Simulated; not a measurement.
A trial cell of AlRu5, before relaxation:

```
Al Ru
1.0
     2.70000    0.00000    0.00000
    -1.35000    2.33827    0.00000
     0.00000    0.00000   12.45000
Al Ru
1 5
Direct
  0.00000 0.00000 0.00000
  0.33333 0.66667 0.16667
  0.00000 0.00000 0.33333
  0.33333 0.66667 0.50000
  0.33333 0.66667 0.83333
  0.00000 0.00000 0.66667
```

Theory: DFT PBE, scalar-relativistic, plane waves, PAW. Cutoff 420 eV, Gaussian smearing, Γ-centred meshes. Cell and atoms relax first on a coarse mesh, the cell is then made exact in the group found at 0.06 to 0.08 Å, and last on a converged mesh; the steps can't lower the symmetry of their start. No spin polarisation.

A guess keeps its type if space group and coordination stay and the shape of the cell changes little (axis ratios within about 15 %, angles within 6°); the volume may change.

Question: Does it keep its structure type, or change into something else?

Answer: It keeps its type. The symmetry stays P-6m2 (No. 187). The volume per atom grows by 5.6 %, from 13.1 to 13.8 Å³. The shortest distance goes from 2.60 Å (Al–Ru and Ru–Ru) to 2.63 Å (Al–Ru). The ratio c/a of the conventional cell changes by a factor of 1.00. Counting neighbours within 15 % of an atom's shortest distance, the start has Al 12, Ru 12 and the end Al 12, Ru 12.

The last run used a 12×12×4 mesh (in the run's order of axes) for its 6-atom cell and Gaussian smearing of 0.10 eV. A later test with randomly moved atoms came back to the same energy, though modes that don't fit the test's cell weren't probed.

Wall times with 6 atoms in the input, where recorded: PBE single point, 9.7 s; PBE cell relaxation (2 runs), 13 to 35 s each. They ran on one thread of Intel Xeon 6975P-C (Granite Rapids). Launch command: `dft run input.yaml --threads 1 --pin off --max-ram 2560MiB --backend cpu --events-out ev --progress --plain --runs-dir out`. This isn't a like-for-like benchmark. The hosts were shared with other jobs. The program was a development build.
